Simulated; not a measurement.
# How much does W in Mo(100), 2x2 scatter?

Wanted: the reflection from a plane of defects, W in Mo(100), 2x2, and the resistivity it implies.

Method: plane-wave DFT, PBE, PAW files; ballistic transport by layer matching (Landauer), zero bias; PAW set soft_1, in the first sound run; inputs show where later runs differ.

## 1. Set-up

The cell holds 72 atoms: 71 Mo and 1 W. Its edges and angles: a = 6.294 Å, b = 6.294 Å, c = 28.323 Å, α = 90.0°, β = 90.0°, γ = 90.0°. It derives from Mo. Regions: lead, 40 atoms (40 Mo); scattering region, 32 atoms (31 Mo and 1 W). The structure is stacked along c, and the current runs across the ab planes.

## 2. Transmission at ideal sites

The defect sits in one plane of the supercell, all atoms on ideal sites; the layers about the cell's end are the lead. The mesh across the current, 8×8, is finer than the density's, because channels open and close sharply across the zone. Energies from -0.1 to 0.1 eV in steps of 0.05 eV are too few for the program's thermal sum, so it prints no conductance; for a metal the transmission near the Fermi level serves, at a fraction of the cost.

The input, input.yaml:

```yaml
crystal:
  lattice:
    - [6.294, 0.0, 0.0]
    - [0.0, 6.294, 0.0]
    - [0.0, 0.0, 28.323]
  atoms:
    - { symbol: Mo, position: [0.0, 0.0, 0.0277777778] }
    - { symbol: Mo, position: [0.0, 0.5, 0.0277777778] }
    - { symbol: Mo, position: [0.5, 0.0, 0.0277777778] }
    - { symbol: Mo, position: [0.5, 0.5, 0.0277777778] }
    - { symbol: Mo, position: [0.25, 0.25, 0.0833333333] }
    - { symbol: Mo, position: [0.25, 0.75, 0.0833333333] }
    - { symbol: Mo, position: [0.75, 0.25, 0.0833333333] }
    - { symbol: Mo, position: [0.75, 0.75, 0.0833333333] }
    - { symbol: Mo, position: [0.0, 0.0, 0.1388888889] }
    - { symbol: Mo, position: [0.0, 0.5, 0.1388888889] }
    - { symbol: Mo, position: [0.5, 0.0, 0.1388888889] }
    - { symbol: Mo, position: [0.5, 0.5, 0.1388888889] }
    - { symbol: Mo, position: [0.25, 0.25, 0.1944444444] }
    - { symbol: Mo, position: [0.25, 0.75, 0.1944444444] }
    - { symbol: Mo, position: [0.75, 0.25, 0.1944444444] }
    - { symbol: Mo, position: [0.75, 0.75, 0.1944444444] }
    - { symbol: Mo, position: [0.0, 0.0, 0.25] }
    - { symbol: Mo, position: [0.0, 0.5, 0.25] }
    - { symbol: Mo, position: [0.5, 0.0, 0.25] }
    - { symbol: Mo, position: [0.5, 0.5, 0.25] }
    - { symbol: Mo, position: [0.25, 0.25, 0.3055555556] }
    - { symbol: Mo, position: [0.25, 0.75, 0.3055555556] }
    - { symbol: Mo, position: [0.75, 0.25, 0.3055555556] }
    - { symbol: Mo, position: [0.75, 0.75, 0.3055555556] }
    - { symbol: Mo, position: [0.0, 0.0, 0.3611111111] }
    - { symbol: Mo, position: [0.0, 0.5, 0.3611111111] }
    - { symbol: Mo, position: [0.5, 0.0, 0.3611111111] }
    - { symbol: Mo, position: [0.5, 0.5, 0.3611111111] }
    - { symbol: Mo, position: [0.25, 0.25, 0.4166666667] }
    - { symbol: Mo, position: [0.25, 0.75, 0.4166666667] }
    - { symbol: Mo, position: [0.75, 0.25, 0.4166666667] }
    - { symbol: Mo, position: [0.75, 0.75, 0.4166666667] }
    - { symbol: Mo, position: [0.0, 0.0, 0.4722222222] }
    - { symbol: Mo, position: [0.0, 0.5, 0.4722222222] }
    - { symbol: Mo, position: [0.5, 0.0, 0.4722222222] }
    - { symbol: Mo, position: [0.5, 0.5, 0.4722222222] }
    - { symbol: W, position: [0.25, 0.25, 0.5277777778] }
    - { symbol: Mo, position: [0.25, 0.75, 0.5277777778] }
    - { symbol: Mo, position: [0.75, 0.25, 0.5277777778] }
    - { symbol: Mo, position: [0.75, 0.75, 0.5277777778] }
    - { symbol: Mo, position: [0.0, 0.0, 0.5833333333] }
    - { symbol: Mo, position: [0.0, 0.5, 0.5833333333] }
    - { symbol: Mo, position: [0.5, 0.0, 0.5833333333] }
    - { symbol: Mo, position: [0.5, 0.5, 0.5833333333] }
    - { symbol: Mo, position: [0.25, 0.25, 0.6388888889] }
    - { symbol: Mo, position: [0.25, 0.75, 0.6388888889] }
    - { symbol: Mo, position: [0.75, 0.25, 0.6388888889] }
    - { symbol: Mo, position: [0.75, 0.75, 0.6388888889] }
    - { symbol: Mo, position: [0.0, 0.0, 0.6944444444] }
    - { symbol: Mo, position: [0.0, 0.5, 0.6944444444] }
    - { symbol: Mo, position: [0.5, 0.0, 0.6944444444] }
    - { symbol: Mo, position: [0.5, 0.5, 0.6944444444] }
    - { symbol: Mo, position: [0.25, 0.25, 0.75] }
    - { symbol: Mo, position: [0.25, 0.75, 0.75] }
    - { symbol: Mo, position: [0.75, 0.25, 0.75] }
    - { symbol: Mo, position: [0.75, 0.75, 0.75] }
    - { symbol: Mo, position: [0.0, 0.0, 0.8055555556] }
    - { symbol: Mo, position: [0.0, 0.5, 0.8055555556] }
    - { symbol: Mo, position: [0.5, 0.0, 0.8055555556] }
    - { symbol: Mo, position: [0.5, 0.5, 0.8055555556] }
    - { symbol: Mo, position: [0.25, 0.25, 0.8611111111] }
    - { symbol: Mo, position: [0.25, 0.75, 0.8611111111] }
    - { symbol: Mo, position: [0.75, 0.25, 0.8611111111] }
    - { symbol: Mo, position: [0.75, 0.75, 0.8611111111] }
    - { symbol: Mo, position: [0.0, 0.0, 0.9166666667] }
    - { symbol: Mo, position: [0.0, 0.5, 0.9166666667] }
    - { symbol: Mo, position: [0.5, 0.0, 0.9166666667] }
    - { symbol: Mo, position: [0.5, 0.5, 0.9166666667] }
    - { symbol: Mo, position: [0.25, 0.25, 0.9722222222] }
    - { symbol: Mo, position: [0.25, 0.75, 0.9722222222] }
    - { symbol: Mo, position: [0.75, 0.25, 0.9722222222] }
    - { symbol: Mo, position: [0.75, 0.75, 0.9722222222] }
kpoints:
  mp_grid: { grid: [4, 4, 1] }
hamiltonian:
  xc: pbe
  pseudopotentials: { kind: paw, paw: { folder: soft_1 } }
scf:
  occupations: { method: fermi_dirac, width: 0.1 }
output:
  transmission: { leads: [[0, 4]], kmesh: [8, 8], e_range: [-0.1, 0.1], de: 0.05 }
  write_potential: true
  write_density: true
  volumetric_format: npy
  elf: true
```

Started as:

```
$ dft run input.yaml --threads 4 --pin off --max-ram 15360MiB --backend cpu --events-out ev --progress --plain --runs-dir out
```

Numbers of over 12 decimals in the logs are rounded to 6 here.

What it wrote:

```text
Engine: dft, x86_64-unknown-linux-gnu
Pseudopotentials: kind: paw
Pseudopotential: Mo, paw, valence charge 14, recommended cutoff 420 eV (normal), soft_1/Mo.paw
Pseudopotential: W, paw, valence charge 14, recommended cutoff 420 eV (normal), soft_1/W.paw
Functional definition: PBE
  parameter kappa = 0.804
  parameter beta = 0.066725
  exchange = pbe_x(kappa = kappa, mu = beta*pi^2/3)
  correlation = pbe_c(beta = beta)
Crystal: 72 atoms, lattice volume = 1122.000 Å³
Basis set: ecut = 420 eV, 21955 PW (Γ)
Bands: 605, of which v1, the nominal top of the filled ones, is band 504 counted from 1 (503 counted from 0)
Symmetry: 16 space group operations
Space group: P4/mmm (ITA 123), of the structure as read, at distance tolerance 1.0e-4 Å
k-points: 6 of 16
Non-local potential: Mo, projectors of the file, l = 0: 3, l = 1: 2, l = 2: 2, l = 3: 1
Non-local potential: W, projectors of the file, l = 0: 3, l = 1: 2, l = 2: 2, l = 3: 1
PAW form: soft (Blöchl's): semilocal exchange-correlation on the pseudo side does not see the compensation charge
PAW one-centre angular grid: Mo, 590 points (default); XC on 64 Gauss nodes
PAW one-centre angular grid: W, 590 points (default); XC on 64 Gauss nodes
Initial density: superposition of atomic densities (chi_scale 0.1, normalization cell, long waves kept (reshape's long-wave potential 0.60 eV rms))
Initial wavefunctions: pseudopotential atomic-orbital guess
Functional: x = pbe(κ = 0.804, μ = 0.219515), c = pbe(β = 0.066725)
SCF iter   1: F=—  HF=-362317.724143 eV  |F-HF|=—  |Δ(HF+E_count)|=         —  Δρ=1.08e-1  dr2=1.13e3  ethr=3.10e-3  ⟨swp⟩=4.7  Hψ=13672  notcnv=0
preconditioner: auto → Kerker (q_TF=auto, 2.680 Å⁻¹)  [metal: Δε(μ)=0.039 eV  Ē_g=4.618 eV  σ=0.100 eV  W_gap=0.10  n_scr=372 (ndim 8)  ℏωp=23.0 eV  f_vac=0.000  D(μ)=49.12/eV (n_scr^D=388)]
SCF iter   2: F=—  HF=-362281.391714 eV  |F-HF|=—  |Δ(HF+E_count)|=    3.63e1  Δρ=6.10e-2  dr2=5.04e2  ethr=3.10e-3  ⟨swp⟩=2.3  Hψ=7081  notcnv=0
SCF iter   3: F=—  HF=-362266.529662 eV  |F-HF|=—  |Δ(HF+E_count)|=    1.49e1  Δρ=8.66e-3  dr2=3.79e0  ethr=3.10e-3  ⟨swp⟩=3.2  Hψ=11368  notcnv=0
SCF iter   4: F=—  HF=-362266.300160 eV  |F-HF|=—  |Δ(HF+E_count)|=   2.30e-1  Δρ=1.50e-3  dr2=2.17e0  ethr=3.76e-4  ⟨swp⟩=2.5  Hψ=6198  notcnv=0
SCF iter   5: F=—  HF=-362266.286244 eV  |F-HF|=—  |Δ(HF+E_count)|=   1.39e-2  Δρ=6.83e-4  dr2=2.15e-2  ethr=2.15e-4  ⟨swp⟩=1.0  Hψ=3630  notcnv=0
SCF iter   6: F=—  HF=-362266.286249 eV  |F-HF|=—  |Δ(HF+E_count)|=   5.01e-6  Δρ=9.65e-5  dr2=1.51e-3  ethr=2.13e-6  ⟨swp⟩=1.0  Hψ=3630  notcnv=0
SCF iter   7: F=—  HF=-362266.286250 eV  |F-HF|=—  |Δ(HF+E_count)|=   7.26e-7  Δρ=2.15e-5  dr2=5.80e-5  ethr=1.50e-7  ⟨swp⟩=1.0  Hψ=3630  notcnv=0
SCF iter   8: F=—  HF=-362266.286769 eV  |F-HF|=—  |Δ(HF+E_count)|=   5.19e-4  Δρ=4.57e-6  dr2=1.77e-6  ethr=5.75e-9  ⟨swp⟩=1.2  Hψ=3664  notcnv=0
SCF iter   9: F=-362266.286769 eV  HF=-362266.286769 eV  |F-HF|=2.83e-8  |Δ(HF+E_count)|=   2.71e-8  Δρ=6.63e-7  dr2=3.05e-8  ethr=9.92e-12  ⟨swp⟩=8.0  Hψ=9793  notcnv=0
SCF 1 converged in 9 iterations: F = -362266.286769 eV  dr2 = 3.05e-8
  greatest PAW one-centre occupation: 0.999 electrons in one spin orbital (limit 2), on the W atom at site 36 (counted from 0), in its partial waves of l = 0
transmission: 86 of 840 steps passed
transmission: 168 of 840 steps passed
[...]
transmission: 840 of 840 steps passed
SCF converged after 9 iterations
Free energy (F): -362266.286769 eV
Harris-Foulkes:  -362266.286769 eV  (|F-HF|=2.83e-8)
Internal energy: -362264.655325 eV  (E = F + TS)
E sigma→0 (E₀):  -362265.471047 eV
Entropy (-TS):   -1.631444 eV (-22.659 meV/atom)
Fermi energy:    21.134308 eV
--- Per-component energies (eV) ---
  E_band       = -3927.371598
  E_kinetic    = 30422.218028
  E_local      = -55050.102990  (includes V_loc(G=0)·N_el)
  E_nonlocal   = 10485.007996
  E_hartree    = 18786.716419
  E_xc         = -12796.536873
  E_vxc        = -15853.046955  (∫ρ·V_xc dr)
  E_paw        = -236615.836185  (= ΣΔE_a)
  E_vpaw       = -11504.892106  (= ΣTr[D̂ρ^β])
  E_aug_tail   = 0.003482  (compensation charges beyond the density's cutoff)
  E_ewald      = -117496.125201
  E_smearing   = -1.631444  (= −TS)
  E_closure    = 0.000000  (closes the sum)
  Σ components = -362266.286769   (vs F -362266.286769, Δ=0.00e0)
--- Band table (eV; the first three rows and the last of 6) ---
  k-point 0: bands = [... 500 lower, 20.9777, 20.9840, 20.9840, 20.9853, 20.9861, 20.9900, 21.0000, 21.0000, ... 97 higher]
  k-point 1: bands = [... 500 lower, 21.0780, 21.0836, 21.1273, 21.1761, 21.1827, 21.1840, 21.1882, 21.1915, ... 97 higher]
  k-point 2: bands = [... 500 lower, 21.0476, 21.0483, 21.0556, 21.0603, 21.2589, 21.2661, 21.3488, 21.3534, ... 97 higher]
  k-point 5: bands = [... 500 lower, 20.3951, 20.4001, 20.4063, 20.4063, 21.4785, 21.4860, 21.4860, 21.5043, ... 97 higher]
--- Transmission ---
  basis      : 349 plane waves across, 56 finite elements along
  points     : 15, standing for a mesh of 8 x 8
  energies   : 5 from -0.100000 to 0.100000 eV about the Fermi level, 0.050000 eV apart; the leads are filled to 0.000000 eV, and channels, transmission and decay are at 0.000000 eV
  crystal 0  : Mo4, at the sites [0, 4], period 1.5735 Å, over 26.75 Å; its Hamiltonian steps by up to 0.2 meV
    offset         : up to 0.0000 Å between an atom of the period and one for which it stands
    channels       : 6.593750e0 a spin
    conductance    : none, the energies end too early or step too widely for 300 K: set another output.transmission.e_range or a lower de, or, where they end at an eighth of basis.ecutwfc, a higher one
    slowest decay  : 0.0391 /Å at (0.5000, 0.3750)
  junction   : crystal 0 to crystal 0, 0.88 to 27.63 Å
    transmission   : 6.552161e0 a spin
    conductance    : none, the energies end too early or step too widely for 300 K: set another output.transmission.e_range or a lower de, or, where they end at an eighth of basis.ecutwfc, a higher one
```

The job ended after 4.5 min (4 threads of Intel Xeon Platinum 8375C at 2.90GHz (Ice Lake), shared host; peak memory 11 GiB).

In the SCF lines HF is the Harris–Foulkes energy and dr2 the Hartree energy of the density residual, in eV; the loop may stop once dr2 is under the threshold and the program's other checks hold. Hψ counts applications of the Hamiltonian.

This step gave:

```yaml
free_energy: -362266.2868 eV
energy_at_zero_smearing: -362265.4710 eV
fermi_energy: 21.13 eV
cell_area: 39.61 Å²
transmission_per_spin_nearest_the_fermi_level: 6.552
open_channels_per_spin_nearest_the_fermi_level: 6.594
step_of_the_lead_s_potential: 0.2 meV
```

Per spin. The transmission, zone mean by energy, zero at the Fermi level:

| energy (eV) | transmission, zone mean |
| --- | --- |
| -0.1000 | 6.71 |
| -0.0500 | 6.60 |
| 0.0000 | 6.55 |
| 0.0500 | 6.49 |
| 0.1000 | 6.80 |

Per spin. Table of open channels, zone mean, lead by energy, zero at the Fermi level:

| energy (eV) | open channels, zone mean, lead |
| --- | --- |
| -0.1000 | 6.78 |
| -0.0500 | 6.66 |
| 0.0000 | 6.59 |
| 0.0500 | 6.53 |
| 0.1000 | 6.84 |

Transmission over k1 and k2. At 0.0000 eV from the Fermi level.

Values, 8 rows by 8 columns:
```
 0.0  1.0  2.0  5.0  7.0  5.0  2.0  1.0
 2.0  2.0  4.9 11.9 14.8 11.9  4.9  2.0
 4.0  5.0 11.9 13.9 13.9 13.9 11.9  5.0
 4.0  7.0 14.8 13.9 13.9 13.9 14.8  7.0
 4.0  5.0 11.9 13.9 13.9 13.9 11.9  5.0
 2.0  2.0  4.9 11.9 14.8 11.9  4.9  2.0
 0.0  1.0  2.0  5.0  7.0  5.0  2.0  1.0
 0.0  0.0  2.0  4.0  4.0  4.0  2.0  0.0
```
Columns: k1 (b1) from -0.5 to 0.375; rows upwards: k2 (b2) from -0.5 to 0.375.

Open channels over k1 and k2. At 0.0000 eV from the Fermi level.

Values, 8 rows by 8 columns:
```
 0.0  1.0  2.0  5.0  7.0  5.0  2.0  1.0
 2.0  2.0  5.0 12.0 15.0 12.0  5.0  2.0
 4.0  5.0 12.0 14.0 14.0 14.0 12.0  5.0
 4.0  7.0 15.0 14.0 14.0 14.0 15.0  7.0
 4.0  5.0 12.0 14.0 14.0 14.0 12.0  5.0
 2.0  2.0  5.0 12.0 15.0 12.0  5.0  2.0
 0.0  1.0  2.0  5.0  7.0  5.0  2.0  1.0
 0.0  0.0  2.0  4.0  4.0  4.0  2.0  0.0
```
Columns: k1 (b1) from -0.5 to 0.375; rows upwards: k2 (b2) from -0.5 to 0.375.

Electrostatic potential energy in the ca plane at fractional y = 0.250, with atoms of Mo and W within 0.2 Å of it. With pseudopotentials it is smooth inside the atoms' cores, unlike the true potential.

Ten even steps from '0' (-55 eV) to '9' (22 eV), each cell a mean:
```
99999999999999999999999999999999999999999999
89999976799999877899999867899998778999998778
58999732369998522489997423699996324799974225
27998510048997300269995100489983001699962003
27998510148997300269995100489983001699962003
58999732369998532489997423699996324799984235
89999977799999877899999877899998778999998778
99999999999999999999999999999999999999999999
99999999999999999999999999999999999999999999
99999998999999988999999988999999889999999889
79999854589999754689998655799997546899986457
37999620158998410379996433589984102699973014
27998400048997200169985343489983001599961003
37999620258998411379996434589984102699973114
79999854589999754689998655799997546899986457
99999998999999988999999988999999889999999889
99999999999999999999999999999999999999999999
```
Columns run along c (16.0 Å, from fractional 0.22 to 0.78 of the cell; values clipped at the 3rd and 97th percentile), rows up along a (6.3 Å). Atoms in or near the plane, at fractional coordinates: Mo at (0.31, 0.25), Mo at (0.31, 0.75), Mo at (0.42, 0.25), Mo at (0.42, 0.75), W at (0.53, 0.25), Mo at (0.53, 0.75), Mo at (0.64, 0.25), Mo at (0.64, 0.75), Mo at (0.75, 0.25), Mo at (0.75, 0.75).

ELF in the ca plane at fractional y = 0.250, with atoms of Mo and W within 0.2 Å of it. It is the smooth field of the valence electrons, not physical close to the nuclei.

Ten even steps from '0' (0.17) to '9' (0.69), each cell a mean:
```
34444420145445311244444201354453102444442113
12453112113552122124541121135531221245421221
61341389841431699712422899414415997225227996
91120596960211887920304969702208869403039788
91120596960211887920304969702208879403039788
61341389841431689712422798414415897225227985
12453112113552112124542111135531121245421211
34445420245445311244444211454453112444442113
45435532355345432454355434554455324543454235
13554200024554100134553100245542001345431001
31452256522541366413532465225423564135314663
81230498950321899921413968613307999314139997
91120595860211876930304705702208759403039578
81230498950321799921413968613307999314139997
31452256522541356413532465225422564135314653
13554200024554100134553100255542001345431001
45435532355345533454345434554455324543454235
```
Columns run along c (16.0 Å, from fractional 0.22 to 0.78 of the cell), rows up along a (6.3 Å). Atoms in or near the plane, at fractional coordinates: Mo at (0.31, 0.25), Mo at (0.31, 0.75), Mo at (0.42, 0.25), Mo at (0.42, 0.75), W at (0.53, 0.25), Mo at (0.53, 0.75), Mo at (0.64, 0.25), Mo at (0.64, 0.75), Mo at (0.75, 0.25), Mo at (0.75, 0.75).

Valence density in the ca plane at fractional y = 0.250, with atoms of Mo and W within 0.2 Å of it. It is the smooth field of the valence electrons, not physical close to the nuclei.

Ten even steps from '0' (0.2 e/Å³) to '9' (7.0 e/Å³), each cell a mean:
```
00000000000000000000000000000000000000000000
00000001000000000000000010000000010000000100
20000145410000255200000354100001453000003552
40000279720000489510001698300003896100016984
40000279720000489510001698300003896100016984
20000135410000245200000354100001453000003542
00000001000000000000000000000000000000000000
00000000000000000000000000000000000000000000
00000000000000000000000000000000000000000000
00000000000000000000000000000000000000000000
10000012200000122100000122000000221000001221
30000168620000378400001576200002785100014873
50000289830000599610002677300004997100016994
30000168620000377400001576200002785100014773
10000012100000122100000122000000221000001220
00000000000000000000000000000000000000000000
00000000000000000000000000000000000000000000
```
Columns run along c (16.0 Å, from fractional 0.22 to 0.78 of the cell), rows up along a (6.3 Å). Atoms in or near the plane, at fractional coordinates: Mo at (0.31, 0.25), Mo at (0.31, 0.75), Mo at (0.42, 0.25), Mo at (0.42, 0.75), W at (0.53, 0.25), Mo at (0.53, 0.75), Mo at (0.64, 0.25), Mo at (0.64, 0.75), Mo at (0.75, 0.25), Mo at (0.75, 0.75).

Over the solved energies the transmission per spin lies between 6.49 and 6.80, out of 6.68 channels of the lead on average (up to 6.84).

## 3. Resistance at ideal sites

This step: plane-wave DFT, PBE, PAW files; ballistic transport by layer matching (Landauer), zero bias; area resistance of the defect plane and resistivity an atomic per cent; PAW set soft_1.

This step gave:

```
area resistance                                                                                 : 0.005326 fΩ m²
T over the leads' mean channel count                                                            : 0.9932
resistivity per at.% scaled from this dense plane, with the factor 3/4 for isotropic scattering : 0.1015 µΩ cm
```

Averaged over the energies near the Fermi level, 99.3 % of the channels pass, which makes 0.00533 fΩ m².

By hand, with T and the leads' channels N averaged over the energies near the Fermi level: RA = A (h/2e²)(1/T − 1/N) = 39.61×10⁻²⁰ m² × 12 906 Ω × (1/6.549 − 1/6.594) = 0.00533 fΩ m². Per atomic per cent: RA × A / V_atom × 0.01 × 3/4 = 0.102 µΩ cm, with the host's V_atom = 15.58 Å³.

(Part 1 of 2 ends here.)

[Logs are printed without paths, hosts, clocks, repeated set-up lines and the standing remarks that a program may print on its own settings, such as how far it seeks lower states.]

[Hosts, paths, dates, database ids (printed as entryN), source tags and the programs' standing remarks are cut or masked in the printed files.]
